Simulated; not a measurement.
This GaBSb₂ structure is the end of a relaxation. The cell was found from a structure generator's guess, not taken from experiment.

The calculation used an electronic-structure code, DFT PBE, scalar-relativistic, plane waves, PAW. Cutoff 420 eV, Γ-centred mesh, Gaussian smearing, no spin polarisation.

```
CELL_PARAMETERS angstrom
4.01967 0.00000 0.00000
0.00000 4.01967 0.00000
0.00000 0.00000 5.86823
ATOMIC_POSITIONS crystal
Ga 0.00000 0.00000 0.00000
B 0.50000 0.50000 0.50000
Sb 0.50000 0.00000 0.71531
Sb 0.00000 0.50000 0.28469
```

Energies over the elements count from the elements' standard structures at the same level, with no fitted energy shifts.

Question: Find its symmetry and describe it.

Answer: P-4m2 (No. 115), with Ga and B ordered on zinc blende sites. Conventional cell: a = 4.020 Å, c = 5.868 Å. Ga is surrounded by 4 Sb at 2.61 Å; around B lie 4 Sb at 2.37 Å; Sb is surrounded by 2 B at 2.37 Å and 2 Ga at 2.61 Å.

Question: How far does it lie from the elements in energy?

Answer: +0.26 eV/atom. It can't be a ground state, since the elements alone are lower.

Question: Is it a metal?

Answer: There is no gap on the 12×12×8 mesh, but valence and conduction bands overlap by only 0.24 eV, so at this level it is a semimetal.

The last run used a 12×12×8 mesh (in the run's order of axes) for its 4-atom cell and Gaussian smearing of 0.10 eV. These runs have no spin–orbit coupling, which can matter for Sb. The zero gap may come from the functional, which often closes small gaps, or the cell may be a true semimetal. Symmetry constrained the relaxation, so the result can be a saddle point.

Wall-clock times with 4 atoms in the input, where recorded: PBE single point, 2.7 s; PBE cell relaxation (2 runs), 16 s to 2.3 min each. They ran on one thread of Intel Xeon Platinum 8488C (Sapphire Rapids). Launch command: `dft run input.yaml --threads 1 --pin off --max-ram 2560MiB --backend cpu --events-out ev --progress --plain --runs-dir out`. Each time covers all that its run computed. The hosts were shared, and the program was a development build.
